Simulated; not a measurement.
HoAu (CsCl-type structure)

Computed with an electronic-structure code (plane waves, PAW, 420 eV cutoff): PBE+U (U_eff = 6 eV on Ho 4f), scalar-relativistic, collinear spin, Γ-centred 8×8×8 mesh, 0.05 eV Gaussian smearing. The datasets are the program's generated set soft_2.

```
Ho Au
1.0
     3.69641    0.00000    0.00000
     0.00000    3.69641    0.00000
     0.00000    0.00000    3.69641
Ho Au
1 1
Direct
  0.00000 0.00000 0.00000
  0.50000 0.50000 0.50000
```

The start was a prototype's sites filled with these elements; the Crystallography Open Database holds the compound in this structure.

Magnetic state: ferromagnetic, site spin moments Ho 3.07 μB.

Which orbitals carry the states at the Fermi level, and how many states are there?

Within 0.1 eV of it: Ho 5d 67 %, Ho 6s 19 % (shares among the projected shells). The density of states at the Fermi level is about 1.5 states/eV per cell, averaged over 0.3 eV.

Density of states (tetrahedra, averaged over 0.3 eV; states/eV per cell of 2 atoms; energy in eV from the Fermi level; projections on Löwdin-orthogonalised atomic orbitals, summed over sites):

```csv
E,total,Ho 4f up,Au 5d up,Au 5d down,Ho 4f down,Ho 5d up,Ho 6s
-6.70,0.1,0.0,0.0,0.0,0.0,0.0,0.0
-6.40,0.1,0.0,0.0,0.0,0.0,0.0,0.1
-6.10,0.2,0.0,0.0,0.0,0.0,0.0,0.1
-5.80,0.3,0.0,0.0,0.0,0.0,0.0,0.1
-5.50,0.4,0.0,0.0,0.0,0.0,0.0,0.1
-5.20,1.1,0.0,0.3,0.1,0.0,0.1,0.2
-4.90,5.5,0.1,2.3,1.8,0.0,0.3,0.2
-4.60,6.8,0.1,3.0,3.0,0.0,0.2,0.1
-4.30,13.2,0.2,6.0,6.1,0.0,0.3,0.0
-4.00,5.9,0.1,2.2,3.0,0.0,0.1,0.0
-3.70,2.4,0.1,0.8,1.0,0.0,0.1,0.1
-3.40,1.8,0.8,0.2,0.2,0.0,0.1,0.1
-3.10,9.9,8.7,0.4,0.2,0.0,0.1,0.0
-2.80,1.8,0.5,0.2,0.2,0.0,0.2,0.0
-2.50,0.7,0.2,0.0,0.1,0.0,0.0,0.0
-2.20,12.9,12.3,0.3,0.0,0.0,0.1,0.0
-1.90,0.3,0.1,0.0,0.0,0.0,0.1,0.0
-1.60,0.3,0.0,0.0,0.0,0.0,0.1,0.0
-1.30,0.4,0.0,0.0,0.0,0.1,0.1,0.1
-1.00,6.8,0.0,0.0,0.0,6.3,0.1,0.1
-0.70,7.0,0.0,0.0,0.1,6.4,0.1,0.1
-0.40,0.9,0.0,0.0,0.0,0.1,0.3,0.1
-0.10,1.4,0.0,0.0,0.0,0.1,0.5,0.2
0.20,1.5,0.0,0.0,0.0,0.0,0.4,0.3
0.50,1.1,0.0,0.0,0.0,0.0,0.3,0.1
0.80,1.0,0.0,0.0,0.0,0.0,0.3,0.1
1.10,1.1,0.0,0.0,0.0,0.0,0.3,0.1
1.40,1.1,0.0,0.0,0.0,0.0,0.4,0.0
1.70,1.9,0.0,0.1,0.0,0.0,1.1,0.0
2.00,1.8,0.0,0.0,0.1,0.0,0.4,0.0
2.30,0.7,0.0,0.0,0.0,0.0,0.2,0.0
2.60,1.6,0.0,0.0,0.0,0.0,1.0,0.1
2.90,2.3,0.0,0.0,0.0,0.0,0.8,0.2
3.20,2.0,0.0,0.0,0.0,0.0,0.7,0.2
3.50,2.0,0.0,0.0,0.0,0.0,0.8,0.2
3.80,1.6,0.0,0.0,0.0,0.0,0.4,0.1
4.10,1.2,0.0,0.0,0.0,0.0,0.3,0.1
```

With a Hubbard U or exact exchange the result depends on the state in which the open shell ends, and a lower one can't be excluded. These numbers lack spin–orbit coupling. Site moments are of spin, integrated over atomic spheres. The run holds 0.9 f electrons more on Ho than the trivalent ion has, so it is divalent here. In such compounds it is trivalent as a rule, so this state is likely an artefact, and the extra f charge swells the ion. Outside insulating oxides and halides a U of this size tends to overlocalise the f electrons and swell the cell by several per cent or more; the magnetism that it makes in a metal isn't a prediction either.

A lower state of the open shells can't be excluded, and forces and pressures are less sure for it. The relaxed cell is 14 % larger in volume than the cell of this structure in the Crystallography Open Database (22.20 Å³/atom, 1963).

Time and hardware: a run of the calculation behind this (2 atoms in its input, 2 SCF iterations) took 38 s of wall time on 2 threads of Arm Neoverse N1, with a peak memory of 0.58 GiB. Launch command: `dft run input.yaml --threads 2 --pin off --max-ram 2662MiB --backend cpu --events-out ev --progress --plain --runs-dir out`. The host was shared, so the time is rough. The program was a development build.
